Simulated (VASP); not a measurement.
Wanted: the native input for a VASP 6.6.1 run.

```yaml
Task: relaxation of cell and atoms
Functional: PBE
Potentials_or_basis: VASP PAW PBE potentials, release 64 (Be, Te)
Cutoff: 520 eV
k_mesh: 5 × 5 × 5
Occupations: gaussian, width 0.15 eV
Spin: no spin polarisation
Further_INCAR_settings: PREC = Normal; ALGO = Fast; EDIFF = 0.0001; IBRION = 2; EDIFFG = -0.08; NSW = 24; ISIF = 3
```

The structure of BeTe lies in POSCAR:

```
BeTe
1.0
    3.4741703200      0.0000000000      0.0000000000
    0.0000000000      3.4741703200      0.0000000000
    0.0000000000      0.0000000000      3.4741703200
Be Te
1 1
Direct
    0.5000000000      0.5000000000      0.5000000000
    0.0000000000      0.0000000000      0.0000000000
```

The cell was built by a generator and needn't be a form met in nature.

These files were run (other wordings do the same):

INCAR

```
ALGO     = Fast           # electronic algorithm
EDIFF    = 1E-4           # SCF threshold, eV
EDIFFG   = -0.08          # ionic threshold
ENCUT    = 520            # plane-wave cutoff, eV
GGA      = PE             # functional
IBRION   = 2              # ionic algorithm
ISIF     = 3              # what is computed and relaxed
ISMEAR   = 0              # smearing method
LASPH    = True           # aspherical terms in the spheres
LCHARG   = False          # write CHGCAR
LREAL    = False          # projectors in reciprocal space
LWAVE    = False          # write WAVECAR
NELM     = 60             # most SCF steps
NSW      = 24             # ionic steps
PREC     = Normal         # precision mode
SIGMA    = 0.15           # smearing width, eV
```

KPOINTS

```
k-points
0
Gamma
  5 5 5
```

Potentials or basis: VASP PAW PBE potentials, release 64 (Be, Te).

Run with:

```bash
$ cat potpaw_PBE.64/Be/POTCAR potpaw_PBE.64/Te/POTCAR > POTCAR
$ mpirun -np 1 vasp_std > vasp.out
```

Results of the run:

* Relaxed volume: 18.68 Å³/atom
* Relaxed cell: a = 3.343 Å, b = 3.343 Å, c = 3.343 Å, α = 90.00°, β = 90.00°, γ = 90.00°
* Space group after relaxing (to 0.05 Å): Pm-3m (No. 221)
* Energy gained by relaxing: 44.0 meV/atom
* Ionic steps: 3
* Pressure after relaxing: 0.0 GPa
* Band gap on the k mesh: none (metal or under the smearing width)

Caveat: the k mesh is coarse (spacing up to 0.36 Å⁻¹), so the values aren't converged.

Run time: 3 s on 1 thread of Intel(R) Xeon(R) 6975P-C (Granite Rapids) (shared host), peak memory 0.12 GiB.
